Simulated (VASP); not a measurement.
# PbS: response to an epitaxial strain

PbS, Pm-3m (no. 221), 2 atoms in the cell. PBE, relaxations at fixed in-plane lattice; PAW potentials Pb_d, S (PBE set).

## Input

INCAR.step1:
```
PREC = Accurate
ENCUT = 450
EDIFF = 1E-8
ISMEAR = 0
SIGMA = 0.05
LREAL = F
LASPH = T
NELM = 100
ALGO = Normal
LWAVE = F
LCHARG = F
IBRION = 2
NSW = 60
ISIF = 3
EDIFFG = -0.002
POTIM = 0.5
KPAR = 4
```

INCAR.step2, as INCAR.step1 but for:
```
- EDIFFG = -0.002
+ EDIFFG = -5E-4
+ LATTICE_CONSTRAINTS = .FALSE. .FALSE. .TRUE.
```

KPOINTS:
```
Automatic mesh
0
Gamma
  8 8 8
  0 0 0
```

POSCAR.step1:
```
PbS
1.0
    3.6536590000      0.0000000000      0.0000000000
    0.0000000000      3.6536590000      0.0000000000
    0.0000000000      0.0000000000      3.6536590000
Pb S
1 1
Direct
    0.0000000000      0.0000000000      0.0000000000
    0.5000000000      0.5000000000      0.5000000000
```

POSCAR.step2:
```
PbS
1.0
    3.6516303967      0.0000000000      0.0000000000
    0.0000000000      3.6516303967      0.0000000000
    0.0000000000      0.0000000000      3.6516303967
Pb S
1 1
Direct
    0.0000000000      0.0000000000      0.0000000000
    0.5000000000      0.5000000000      0.5000000000
```

POSCAR.step4:
```
PbS
1.0
    3.6333722447      0.0000000000      0.0000000000
    0.0000000000      3.6333722447      0.0000000000
    0.0000000000      0.0000000000      3.6516303967
Pb S
1 1
Direct
    0.0000000000      0.0000000000      0.0000000000
    0.5000000000      0.5000000000      0.5000000000
```

POSCAR.step6:
```
PbS
1.0
    3.6425013207      0.0000000000      0.0000000000
    0.0000000000      3.6425013207      0.0000000000
    0.0000000000      0.0000000000      3.6516303967
Pb S
1 1
Direct
    0.0000000000      0.0000000000      0.0000000000
    0.5000000000      0.5000000000      0.5000000000
```

POSCAR.step8:
```
PbS
1.0
    3.6607594727      0.0000000000      0.0000000000
    0.0000000000      3.6607594727      0.0000000000
    0.0000000000      0.0000000000      3.6516303967
Pb S
1 1
Direct
    0.0000000000      0.0000000000      0.0000000000
    0.5000000000      0.5000000000      0.5000000000
```

POSCAR.step10:
```
PbS
1.0
    3.6698885487      0.0000000000      0.0000000000
    0.0000000000      3.6698885487      0.0000000000
    0.0000000000      0.0000000000      3.6516303967
Pb S
1 1
Direct
    0.0000000000      0.0000000000      0.0000000000
    0.5000000000      0.5000000000      0.5000000000
```

Commands (each step's output is kept before the next begins):
```
cat potpaw_PBE.64/Pb_d/POTCAR potpaw_PBE.64/S/POTCAR > POTCAR
cp INCAR.step1 INCAR
cp POSCAR.step1 POSCAR
mpirun -np 4 vasp_std > vasp.out
# POSCAR: the relaxed cell with a and b scaled by 1
cp INCAR.step2 INCAR
cp POSCAR.step2 POSCAR
mpirun -np 4 vasp_std > vasp.out
cp CONTCAR POSCAR
mpirun -np 4 vasp_std > vasp.out
# POSCAR: the relaxed cell with a and b scaled by 0.995
cp POSCAR.step4 POSCAR
mpirun -np 4 vasp_std > vasp.out
cp CONTCAR POSCAR
mpirun -np 4 vasp_std > vasp.out
# POSCAR: the relaxed cell with a and b scaled by 0.9975
cp POSCAR.step6 POSCAR
mpirun -np 4 vasp_std > vasp.out
cp CONTCAR POSCAR
mpirun -np 4 vasp_std > vasp.out
# POSCAR: the relaxed cell with a and b scaled by 1.0025
cp POSCAR.step8 POSCAR
mpirun -np 4 vasp_std > vasp.out
cp CONTCAR POSCAR
mpirun -np 4 vasp_std > vasp.out
# POSCAR: the relaxed cell with a and b scaled by 1.005
cp POSCAR.step10 POSCAR
mpirun -np 4 vasp_std > vasp.out
cp CONTCAR POSCAR
mpirun -np 4 vasp_std > vasp.out
```

## Result

- d ln c / d ln a, c relaxed at each in-plane lattice: -0.39
- Biaxial modulus (GPa): 121

Cells held at set in-plane strains, c relaxed:

| In-plane strain (%) | c (Å) | In-plane stress (GPa, compression positive) | Energy (meV/atom) |
|---|---|---|---|
| -0.5 | 3.6590 | 0.62 | 0.5 |
| -0.2 | 3.6555 | 0.31 | 0.1 |
| 0.0 | 3.6518 | 0.01 | 0.0 |
| 0.2 | 3.6483 | -0.29 | 0.1 |
| 0.5 | 3.6449 | -0.59 | 0.4 |

Limits: this is another structure than the stable one of the compound.

VASP 6.6.1 took 117 s on 4 cores (Intel Xeon 6975P-C (Granite Rapids)), a shared host.
